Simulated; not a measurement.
# Energy ranking of GaSb3 structures

Level of theory: DFT PBE, scalar-relativistic, plane waves, PAW. Settings: cutoff 420 eV, Γ-centred meshes spaced at most about 0.3 Å⁻¹, and about 0.25 Å⁻¹ or finer for metals (2π included), Gaussian smearing. No spin polarisation.

Formation energies are uncorrected and refer to the elements' standard structures at the same level.

Temperature and zero-point effects are left out. Larger cells and other orderings weren't all tried, so the list isn't exhaustive. The k mesh leaves some 4 meV/atom of noise in the energy of each metallic cell. These runs have no spin–orbit coupling, which can matter for Sb.

Invented guesses and database cells were relaxed alike, and ends that match in structure were merged. ΔE counts from the first row. Coordination counts Sb atoms around Ga (those within 1.25 times the shortest such distance or 1.15 times the sum of covalent radii, 1.27 where that leaves under three; a plus sign parts nearer from farther groups; the shortest distance is added where it exceeds 1.18 times the sum of covalent radii). The ends were matched against large subsets of the Crystallography Open Database and the Materials Project, so a missing match doesn't prove that a structure is unreported.

```csv
#,reached from,type and space group,atoms,Å³/atom,coordination,ΔE (meV/atom),gap on mesh (eV),in databases
1,a cell proposed by chemical analogy,P3m1 (No. 156),8,31.0,Ga 4,0,0.00,no match
2,a cell proposed by chemical analogy,P3m1 (No. 156),4,31.3,Ga 4,25,0.00,no match
3,"a relaxed cell, shaken at random and relaxed again",Im-3m (No. 229),4,27.5,Ga 6,89,0.00,no match
4,random cell,Pmmm (No. 47),4,27.3,Ga 8 from 3.2 Å,110,0.00,no match
5,random cell,Cmmm (No. 65),4,27.0,Ga 8,135,0.00,no match
6,a cell proposed by chemical analogy,Im-3 (No. 204),16,30.8,Ga 6,137,0.00,no match
7,anti-Na3As type (P6_3/mmc),P6_3/mmc (No. 194),8,28.4,Ga 3,164,0.00,no match
8,Sn3Pb type (Pmmm),Pmmm (No. 47),4,27.1,Ga 4 from 3.1 Å,169,0.00,no match
9,random cell,Cmmm (No. 65),4,27.5,Ga 2+4,175,0.00,no match
10,BBr3 type (P6_3/m),P6_3/m (No. 176),8,26.2,Ga 3+6,209,0.00,no match
11,Cu3Pd type (P4/mmm),P4/mmm (No. 123),4,26.3,Ga 12 from 3.3 Å,216,0.00,no match
12,Cu3Au (L1_2) type (Pm-3m),"Cu3Au (L1_2), Pm-3m (No. 221)",4,26.3,Ga 12 from 3.3 Å,217,0.00,no match
13,a Materials Project cell,"BiF3 (D0_3), Fm-3m (No. 225)",4,25.7,Ga 8+6 from 3.2 Å,221,0.00,Materials Project
14,A15 type (Pm-3n),"A15, Pm-3n (No. 223)",8,26.6,Ga 12 from 3.3 Å,337,0.00,no match
15,random cell,P-6m2 (No. 187),4,30.9,Ga 5,354,0.00,no match
```

The lowest: Space group P3m1 (No. 156), trigonal, a = 4.397 Å, c = 14.816 Å. Around Ga on its first site lie 4 Sb at 2.72–2.73 Å; around Ga on its second site lie 4 Sb at 2.68–2.74 Å; around Sb on its first site lie 3 Ga at 2.72 Å and 3 Sb at 3.43 Å; Sb on its second site is surrounded by 4 Ga at 2.68–2.73 Å; Sb on its third site is surrounded by 1 Ga at 2.74 Å and 3 Sb at 2.94 Å; 3 more sites not described. Its energy over the elements is −0.02 eV/atom. The formation energy is too near zero to say whether this cell lies below the elements. It is an invented cell; the lowest one relaxed from a database has the BiF3 (D0_3) type, space group Fm-3m (No. 225) and lies 221 meV/atom higher.

```
CELL_PARAMETERS angstrom
4.39726 0.00000 0.00000
-2.19863 3.80814 0.00000
0.00000 0.00000 14.81559
ATOMIC_POSITIONS crystal
Ga 0.33333 0.66667 0.06492
Ga 0.66667 0.33333 0.30755
Sb 0.00000 0.00000 0.99967
Sb 0.33333 0.66667 0.24912
Sb 0.66667 0.33333 0.49265
Sb 0.00000 0.00000 0.59276
Sb 0.33333 0.66667 0.74034
Sb 0.66667 0.33333 0.84400
```

The second: Space group P3m1 (No. 156), trigonal, a = 4.394 Å, c = 7.495 Å. Ga is surrounded by 4 Sb at 2.70–2.75 Å; Sb on its first site is surrounded by 3 Ga at 2.70 Å and 3 Sb at 3.44 Å; Sb on its second site has 1 Ga at 2.75 Å and 3 Sb at 2.94 Å; Sb on its third site is surrounded by 3 Sb at 2.94 Å and 3 Sb at 3.44 Å. Counting Sb atoms around Ga, the first and the second both have Ga 4. The first and the second both hold Sb–Sb nets. Cells relaxed within their symmetry can be saddle points.

```xyz
4
Lattice="4.3935 0.0000 0.0000 -2.1968 3.8049 0.0000 0.0000 0.0000 7.4945" Properties=species:S:1:pos:R:3 pbc="T T T"
Ga    0.0000    2.5366    0.9825
Sb    0.0000    0.0000    0.0477
Sb    0.0000    2.5366    3.7280
Sb    2.1968    1.2683    5.2170
```

Some structure types and database cells were kept out of the candidates from the start, so a known form may be missing.
